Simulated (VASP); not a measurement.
# From VASP inputs to the unnamed code: ZrS$_{2}$ (distorted 1T (CdI2) bulk)

INCAR

```
ENCUT = 520
ISIF = 2
GGA = PE
LASPH = .TRUE.
PREC = Accurate
ISMEAR = -1
SIGMA = 0.02
NSW = 0
NBANDS = 19
NELM = 120
LREAL = .FALSE.
LWAVE = .FALSE.
EDIFF = 1E-7
IBRION = -1
LCHARG = .FALSE.
```

KPOINTS

```
KPOINTS created by Atomic Simulation Environment
0
Gamma
8 8 4
0 0 0
```

POSCAR

```
Zr S
 1.0000000000000000
     3.6772000000000000    0.0472000000000000    0.0459000000000000
    -1.7978000000000001    3.0617000000000001    0.0586000000000000
     0.0731000000000000    0.1501000000000000    6.0449999999999999
 Zr  S
   1   2
Cartesian
  0.0652322600000000  0.1871458100000000  6.0386294800000000
  0.1127187999999999  2.1087618000000004  1.5474823300000000
  1.9617258600000003  1.2241579599999999  4.5124220600000005
```

VASP ran with the recommended PBE PAW datasets (24 valence electrons in the cell).

Problem. Write an unnamed-code input for this cell and level of theory.

Solution. 

```yaml
crystal:
  lattice:
    - [3.6772, 0.0472, 0.0459]
    - [-1.7978, 3.0617, 0.0586]
    - [0.0731, 0.1501, 6.045]
  atoms:
    - { symbol: Zr, position: [0.0038, 0.0121, 0.9988] }
    - { symbol: S, position: [0.3539, 0.6712, 0.2468] }
    - { symbol: S, position: [0.6914, 0.353, 0.7378] }
kpoints:
  mp_grid: { grid: [8, 8, 4] }
hamiltonian:
  xc: pbe
scf:
  occupations: { method: fermi_dirac, width: 0.02 }
  n_extra_bands: 4
output:
  forces: true
  stress: true
  eigenvalues: true
```

Other inputs would serve too.

```csv
,VASP,unnamed code
gap between bands v and c on the k mesh,0.42 eV,0.41 eV
least direct gap on the k mesh,1.15 eV,1.15 eV
pressure,-0.8 GPa,-0.7 GPa
largest force,1.01 eV/Å,1.01 eV/Å
```

Each program uses its own PAW datasets. VASP's cell holds 24 valence electrons and the unnamed code's 24. The unnamed code's stress includes a Pulay correction; VASP's doesn't.

Cost: the PBE single point behind this (3 atoms in its input) took 63 s of wall time on one MPI rank of Intel Xeon 6975P-C. Command: `mpirun -np 1 vasp_std`. The host was shared with other jobs, which can slow a run.
